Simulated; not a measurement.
A set of 12 reactions (hydrogen abstraction), with CCSD(T)/CBS values in kJ/mol:

| reaction | ΔE |
| --- | --- |
| `C=CCO` + Cl• → `C=CC[O]`• + HCl | 30.3 |
| `[OH][GeH2][SH]` + `F[C](F)F`• → `[OH][GeH2][S]`• + `FC(F)F` | -80.3 |
| `S[SiH2]Cl` + `F[C](F)F`• → `S[SiH]Cl`• + `FC(F)F` | -74.2 |
| `N[Si](F)(F)F` + F• → `[NH][Si](F)(F)F`• + H–F | -76.6 |
| `[OH][GeH2][SH]` + `[SiH3]`• → `[OH][GeH2][S]`• + SiH₄ | -8.3 |
| `BN` + `F[C](F)F`• → `B[NH]`• + `FC(F)F` | 37.5 |
| `[SnH4]` + F• → `[SnH3]`• + H–F | -254.2 |
| `N[Si](F)(F)F` + `[OH]`• → `[NH][Si](F)(F)F`• + H₂O | -10.2 |
| `FC(Cl)Cl` + `[CH3]`• → `F[C](Cl)Cl`• + CH₄ | -32.0 |
| `[Br][InH2]` + `[SiH3]`• → `[Br][InH]`• + SiH₄ | -97.6 |
| `N[Si](F)(F)F` + `F[C](F)F`• → `[NH][Si](F)(F)F`• + `FC(F)F` | 40.4 |
| `[OH][GeH2][SH]` + `[OH]`• → `[OH][GeH2][S]`• + H₂O | -131.0 |

Gas-phase electronic energies from the program, PBE0-D4/def2-TZVP geometries. CBS: MP2 limit from def2 TZ/QZ plus the TZ coupled-cluster correction, frozen cores. This one scheme is used for every species, atoms too. DFT in def2-TZVPP. B3LYP here is the variant with VWN-RPA as its local correlation; programs differ in this. No spin–orbit coupling; open shells (•) take unrestricted orbitals. Spin–orbit coupling would lower the free atoms: a little for Cl, F. Elements past krypton have def2 core potentials. Bonds to Br, Ge, In, Sn are less sure, by a few kJ/mol each and by 10 to 20 or more in all where they break to atoms, as the def2 sets lack core-valence functions. Scalar relativity is left out up to krypton. Each species was taken in one conformer, which may not be the lowest.

Question: Give the mean, mean absolute and largest difference (level minus CCSD(T)/CBS, kJ/mol) for: PBE-D4, B97M-V, r2SCANh-D4, r2SCAN0-D4, ωB97X-V, PBE, revPBE, PBE0, B3LYP, CAM-B3LYP, LC-ωPBE, MP2/def2-SVP, CCSD/def2-TZVPP, HF/CBS(def2). (Best estimate.)

Answer: The calculation gave: 
```
          level  mean  mean absolute  largest
         PBE-D4  -4.9           11.4    -27.0
         B97M-V  -0.1           10.7    -30.0
     r2SCANh-D4   1.8            8.1    -26.4
     r2SCAN0-D4   4.4            9.5    -23.4
        ωB97X-V   2.5            7.6     17.8
            PBE  -5.6           11.7    -28.0
         revPBE  -4.5            9.6    -29.1
           PBE0   1.2            6.8    -20.6
          B3LYP  -3.0            5.8    -17.1
      CAM-B3LYP  -0.4            5.1    -11.6
        LC-ωPBE   4.0            7.1     12.8
   MP2/def2-SVP   9.7           10.8     27.0
CCSD/def2-TZVPP   2.4            5.8     18.4
   HF/CBS(def2)  15.6           30.2    100.9
```

The largest T1 diagnostic in the set is 0.030, for `B[NH]`• (customary mark 0.045).

CCSD(T)/CBS is a level of theory with its own doubt, and the functionals carry their triple-zeta basis error, so these figures describe this set and don't rank the functionals.

Wall-clock times of runs on species here (2 to 10 atoms): CCSD(T)/def2-SVP single point (26 runs), 0.1 to 11 s each on 2 to 4 threads; LC-wPBE/def2-TZVPP single point (9 runs), 0.4 to 8.6 s each on 2 to 4 threads; r2SCANh-D4/def2-TZVPP single point (26 runs), 0.4 to 18 s each on 2 to 4 threads; wB97X-V/def2-TZVPP single point (26 runs), 0.4 to 25 s each on 2 to 4 threads; CCSD(T)/def2-TZVPP single point (26 runs), 0.25 s to 3 min each on 2 to 4 threads, plus one NVIDIA H100 GPU for 2 of the runs; PBE0-D4/def2-TZVP vibrational analysis (26 runs), 0.8 s to 2.8 min each on 2 to 4 threads. They ran on various AMD EPYC, Arm Neoverse and Intel Xeon processors (where recorded). Some hosts and some GPUs were shared, and the program was a development build.
